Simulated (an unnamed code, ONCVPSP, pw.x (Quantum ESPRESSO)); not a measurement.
**zirconium (Zr): does the ONCV potential hold in the solid?**

```json
{
  "Element": "zirconium (Zr)",
  "Generator": "ONCVPSP 4.0.1",
  "Type": "optimised norm-conserving Vanderbilt (ONCV)",
  "Functional": "PBE",
  "Relativity": "scalar-relativistic",
  "Frozen core": "[Kr]",
  "Valence charge": "4",
  "Reference configuration": "4d2 5s2",
  "Partial waves": "5s: rc 3.20 bohr, ncon 4, nbas 7, qcut 2 1/bohr, 2 projectors, debl 0.9 Ha; p scattering state at 0.36 Ha: rc 2.90 bohr, ncon 4, nbas 7, qcut 3 1/bohr, 1 projector; 4d: rc 2.85 bohr, ncon 3, nbas 8, qcut 5.1 1/bohr, 2 projectors, debl 0.5 Ha",
  "Local potential": "polynomial inside 2.80 bohr (lpopt 5, dvloc0 6 Ha)",
  "Core correction": "Teter function, fcfact 5, rcfact 1.05"
}
```

In the p channel the program set the typed energies aside and used 0.050 Ha.

Atomic tests: cutoffs needed: 9.1 Ha and 11 Ha (the cutoffs (Ha) at which the residual kinetic energy of the hardest occupied pseudo-wave falls to 1 and 0.1 mHa per electron); ghost test: no bound ghost flagged; no localised positive-energy state flagged; largest excitation error: +271 meV (all-electron minus pseudo) for 4d1 5s0, out of 4 test configurations.

Crystal test: fcc Zr in pw.x 7.5, no spin, 13³ k-points, Fermi–Dirac smearing 0.01 Ry, cutoffs 50/200 Ry. The reference is all-electron LAPW (unnamed code) with the same functional, mesh and smearing; V0 and B0 come from Birch–Murnaghan fits to the pressures at five volumes. Errors are pseudo minus all-electron; Δ is the rms difference of the E(V) curves that follow from these fits, minima aligned, over ±6 % about the mean V0. Mesh and smearing are coarse, so the numbers serve the comparison and aren't converged zero-temperature values; the lattice is a test structure that the element need not adopt.

```csv
V (Å³/atom),P all-electron (GPa),P pseudo (GPa)
22.068,5.32,8.71
22.648,2.68,5.63
23.229,0.31,2.88
23.810,-1.83,0.42
24.390,-3.75,-1.79
```

All-electron: a0 = 4.534 Å (V0 = 23.31 Å³/atom), B0 = 89.0 GPa.

Pseudopotential: mean pressure error (GPa): +2.62; a0 (Å): 4.573; a0 error (%): +0.86; B0 error (%): +5.6; Δ (meV/atom): 12.3. The largest radius (3.20 bohr) exceeds half the bond length (3.03 bohr), so the spheres overlap, which is one possible source of error among others. This is a poor potential for the solid.

Task: At the middle volume, how do free energy and pressure move when the wave cutoff is lowered (ecutrho kept at four times it)?

Result:

| cutoff (Ry) | shift of F (meV/atom) | shift of P (GPa) |
| --- | --- | --- |
| 22 | +7.3 | -0.18 |
| 30 | +3.5 | -0.05 |
| 40 | +0.1 | -0.00 |

Input at the middle volume:

```
&control
  calculation='scf', prefix='x', pseudo_dir='./', outdir='./tmp', tstress=.true., disk_io='none'
/
&system
  ibrav=0, nat=1, ntyp=1, ecutwfc=50, ecutrho=200, nbnd=9,
  occupations='smearing', smearing='fd', degauss=0.01
/
&electrons
  conv_thr=1e-09, mixing_beta=0.4, electron_maxstep=70
/
ATOMIC_SPECIES
Zr 1.0 Zr.UPF
CELL_PARAMETERS angstrom
  0.00000000 2.26464521 2.26464521
  2.26464521 0.00000000 2.26464521
  2.26464521 2.26464521 0.00000000
ATOMIC_POSITIONS crystal
Zr 0.0000 0.0000 0.0000
K_POINTS automatic
13 13 13 0 0 0
```

```bash
pw.x < Zr.scf.in > Zr.scf.out
```

Lines of the output:

```
Message from routine setup:
     using ibrav=0 with symmetry is DISCOURAGED, use correct ibrav instead
     lattice parameter (alat)  =       6.0522  a.u.
     unit-cell volume          =     156.7571 (a.u.)^3
     number of electrons       =         4.00
     number of Kohn-Sham states=            9
     kinetic-energy cutoff     =      50.0000  Ry
     charge density cutoff     =     200.0000  Ry
     scf convergence threshold =      1.0E-09
     Exchange-correlation= PBE
     number of k points=    84  Fermi-Dirac smearing, width (Ry)=  0.0100
     iteration #  1     ecut=    50.00 Ry     beta= 0.40
     total energy              =      -6.73419043 Ry
     estimated scf accuracy    <       0.01335715 Ry
     iteration #  2     ecut=    50.00 Ry     beta= 0.40
     total energy              =      -6.73309268 Ry
     estimated scf accuracy    <       0.00332701 Ry
     iteration #  3     ecut=    50.00 Ry     beta= 0.40
     total energy              =      -6.73352089 Ry
     estimated scf accuracy    <       0.00004895 Ry
     iteration #  4     ecut=    50.00 Ry     beta= 0.40
     total energy              =      -6.73352922 Ry
     estimated scf accuracy    <       0.00002239 Ry
     iteration #  5     ecut=    50.00 Ry     beta= 0.40
     total energy              =      -6.73353288 Ry
     estimated scf accuracy    <       0.00000151 Ry
     iteration #  6     ecut=    50.00 Ry     beta= 0.40
     total energy              =      -6.73353272 Ry
     estimated scf accuracy    <       0.00000060 Ry
     iteration #  7     ecut=    50.00 Ry     beta= 0.40
     total energy              =      -6.73353277 Ry
     estimated scf accuracy    <          9.5E-09 Ry
     iteration #  8     ecut=    50.00 Ry     beta= 0.40
     total energy              =      -6.73353277 Ry
     estimated scf accuracy    <          7.8E-09 Ry
     iteration #  9     ecut=    50.00 Ry     beta= 0.40
     the Fermi energy is     8.2106 ev
!    total energy              =      -6.73353277 Ry
     estimated scf accuracy    <          1.6E-10 Ry
     smearing contrib. (-TS)   =      -0.00663023 Ry
     The total energy is F=E-TS. E is the sum of the following terms:
     one-electron contribution =       4.79931834 Ry
     hartree contribution      =       0.02022593 Ry
     xc contribution           =      -2.97572843 Ry
     ewald contribution        =      -8.57071838 Ry
     convergence has been achieved in   9 iterations
          total   stress  (Ry/bohr**3)                   (kbar)     P=       28.78
     Message from routine punch:
     Nothing written, as per user request (disk_io='none')
```

The 8 pw.x runs together took about 64 s on one core of a shared server CPU.
